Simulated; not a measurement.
# Strain and the gap of Cs3Sb (BiF3 type)

Cs3Sb, BiF3 type, relaxed with r2SCAN. Space group Fm-3m (No. 225), cubic; conventional cell a = 9.215 Å, 48.90 Å³ an atom. Around Cs lie 4 Cs at 3.99 Å and 4 Sb at 3.99 Å; around Cs lie 8 Cs at 3.99 Å; around Sb lie 8 Cs at 3.99 Å.

The axes x, y and z are those of this cell:
```xyz
4
Lattice="0.0000 4.6073 4.6073 4.6073 0.0000 4.6073 4.6073 4.6073 0.0000" Properties=species:S:1:pos:R:3 pbc="T T T"
Cs    2.3036    2.3036    2.3036
Cs    6.9109    6.9109    6.9109
Cs    4.6073    4.6073    4.6073
Sb    0.0000    0.0000    0.0000
```

Unstrained: PBE gives an indirect gap of 0.752 eV, from X to Γ; the least direct gap is 1.147 eV at Γ. With r2SCAN the valence top lies at X and the conduction bottom at Γ, 1.282 eV higher; the smallest vertical gap, at X, is 1.512 eV. With HSE06 the valence top lies at X and the conduction bottom at Γ, 1.317 eV higher; the smallest vertical gap, at Γ, is 1.727 eV. Meshes: PBE 6×6×6, r2SCAN 6×6×6, HSE06 4×4×4. Strains are changes of length per length. After each strain the atoms were relaxed again with r2SCAN within the symmetry that the strain leaves, so tilts or polar shifts that break it weren't tested; points keep the names that they have in the unstrained zone. Note: simulated data, non-magnetic, for a generated structure that need not be the stable one.

Changes of the least gap in eV (an overlap counts as a negative gap):
```tsv
strain	volume change (%)	space group	PBE	r2SCAN	HSE06	energy rise, r2SCAN (meV/atom)
epitaxial +3.0 % in the xy plane, free normal strain -4.48 %	+1.3	I4/mmm	-0.147	-0.189	-0.152	2.1
isotropic +2.5 % on every length	+7.7	Fm-3m	-0.231	-0.268	-0.274	8.8
epitaxial +2.0 % in the plane normal to [111], free normal strain -0.53 %	+3.5	R-3m	-0.117	-0.137	-0.137	3.2
isotropic -0.5 % on every length	-1.5	Fm-3m	+0.052	+0.059	+0.060	0.5
```

Epitaxial +3.0 % in the xy plane, free normal strain -4.48 %. HSE06: the gap goes from 1.317 to 1.165 eV (-0.152 eV). Stress change with r2SCAN, compression positive: xx -0.23, yy -0.23, zz +0.02 GPa.

Isotropic +2.5 % on every length. HSE06: the gap goes from 1.317 to 1.043 eV (-0.274 eV). Stress change with r2SCAN, compression positive: xx -0.74, yy -0.74, zz -0.74 GPa. For HSE06, dE_g/d ln V = -3.7 eV over this step.

Epitaxial +2.0 % in the plane normal to [111], free normal strain -0.53 %. HSE06: the gap goes from 1.317 to 1.180 eV (-0.137 eV). Stress change with r2SCAN, compression positive: xx -0.36, yy -0.36, zz -0.36, xy +0.17, xz +0.17, yz +0.17 GPa.

Isotropic -0.5 % on every length. HSE06: the gap goes from 1.317 to 1.377 eV (+0.060 eV). Stress change with r2SCAN, compression positive: xx +0.18, yy +0.18, zz +0.18 GPa. For HSE06, dE_g/d ln V = -4.0 eV over this step.

No spin-orbit coupling is included; it can move band edges with weight on the heavy atoms by tenths of an eV.

The meshes of the hybrids are coarse, so their gaps aren't converged to the digits shown.

Wall times with 4 atoms in the input: PBE single point (5 runs), 0.79 to 1.3 s each; r2SCAN single point (5 runs), 1.7 to 2.7 s each; HSE06 single point (5 runs), 47 to 57 s each. They ran on 4 threads of AMD EPYC 9R45 (Zen 5). Launch command: `dft run input.yaml --threads 4 --pin off --max-ram 4608MiB --backend cpu --events-out ev --progress --plain --runs-dir out`. The times give a sense of scale, and aren't a controlled comparison. The hosts were shared with other jobs. The program was a development build.
